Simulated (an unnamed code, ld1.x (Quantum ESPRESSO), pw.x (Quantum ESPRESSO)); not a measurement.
# manganese: does the RRKJ potential hold in the solid?

ld1.x (Quantum ESPRESSO) 7.5 input, shortened:

```
&input
   title='Mn', zed=25., rel=1, dft='PBESOL', iswitch=3,
   config='[Ar] 3d5 4s2 4p0'
 /
 &inputp
   pseudotype=2, tm=.false., rho0=0.001, lloc=0,
   nlcc=.true.
 /
3
4P  2  1   0.00   0.00  2.55  2.55  0.0
3D  3  2   5.00   0.00  1.65  1.65  0.0
4S  1  0   2.00   0.00  2.60  2.60  0.0
 &test
   configts(1)='3d5 4s2 4p0'
 /
```

Atomic tests: cutoffs needed: 60 Ry and 90 Ry (the cutoffs (Ry, on a coarse ladder) from which the occupation-weighted sum of valence levels, in a spherical-Bessel basis at the reference potential, stays within 10 and 1 mRy of its value at 400 Ry); ghost test: no extra level below or beside the all-electron valence levels (p, d, s, f tested) (spherical-Bessel basis up to 400 Ry, 20 bohr box); largest excitation error: -1628 meV (all-electron minus pseudo) for 3d3 4s0 4p0, out of 7 test configurations.

Crystal test: bcc Mn in pw.x 7.5, no spin, 17³ k-points, Fermi–Dirac smearing 0.01 Ry, cutoffs 110/440 Ry. The reference is all-electron LAPW (unnamed code) with the same functional, mesh and smearing; V0 and B0 come from Birch–Murnaghan fits to the pressures at five volumes. Errors are pseudo minus all-electron; Δ is the rms difference of the E(V) curves that follow from these fits, minima aligned, over ±6 % about the mean V0. Mesh and smearing are coarse, so the numbers serve the comparison and aren't converged zero-temperature values; the lattice is a test structure that the element need not adopt. Spin polarisation and strong correlation are left out, which matters for this element.

```csv
V (Å³/atom),P all-electron (GPa),P pseudo (GPa)
9.888,18.00,41.28
10.148,8.65,29.91
10.408,0.50,19.93
10.668,-6.62,11.17
10.928,-12.82,3.47
```

All-electron: a0 = 2.752 Å (V0 = 10.43 Å³/atom), B0 = 302.1 GPa.

Pseudopotential: mean pressure error (GPa): +19.61. The pressure does not cross zero within the volumes sampled, so no fit is given. The largest radius (2.60 bohr) exceeds half the bond length (2.25 bohr), so the spheres overlap, which is one possible source of error among others. This is a poor potential for the solid.

Question: At the middle volume, how do free energy and pressure move when the wave cutoff is lowered (ecutrho kept at four times it)?

Answer:

```csv
cutoff (Ry),shift of F (meV/atom),shift of P (GPa)
50,+2011.3,-225.08
66,+37.3,-2.55
88,+8.5,-1.29
```

The run at the middle volume (165 k-points, 7 iterations) took about 19 s on one core of a shared host (Neoverse-V1, 32 threads, 247 GiB, load 39).
